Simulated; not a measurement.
Cu Kα1 powder pattern (kinematic, no thermal factors).
```
2θ (°)  relative intensity  assignment
 20.52                   6       1 0 0
 29.18                   5       1 1 0
 35.94                 100       1 1 1
 41.74                  47       2 0 0
 46.95                   3       2 1 0
 51.74                   2       2 1 1
 60.51                  28       2 2 0
 64.61                   1       3 0 0
 72.43                  31       3 1 1
 76.21                   9       2 2 2
```

The pattern is computed from a structure relaxed with DFT PBE, scalar-relativistic, plane waves, PAW. Collinear spin, ending at 5.0 μB a primitive cell. Its elements are Cl, Fe.

**Question.** Give the structure.

**Answer.** FeCl₃.
Space group Pm-3m (No. 221). a = 4.324 Å, b = 4.324 Å, c = 4.324 Å, α = 90.00°, β = 90.00°, γ = 90.00°
```csv
atom,site,symmetry,x,y,z
Fe,1a,m-3m,0.0000,0.0000,0.0000
Cl,3c,4/mm.m,0.0000,0.5000,0.5000
```

A pattern alone doesn't exclude other cells with like lines; this is the one computed.

The cell was found from a structure generator's guess, not taken from experiment.

Cost: of two of the runs behind this (inputs of 4 atoms), the shorter needed 68 s of wall time and the longer 80 s, on one thread of Intel Xeon Platinum 8259CL (Skylake/Cascade Lake). Among them: PBE cell relaxation, 68 s. The hosts were shared with other jobs. The program was a development build.
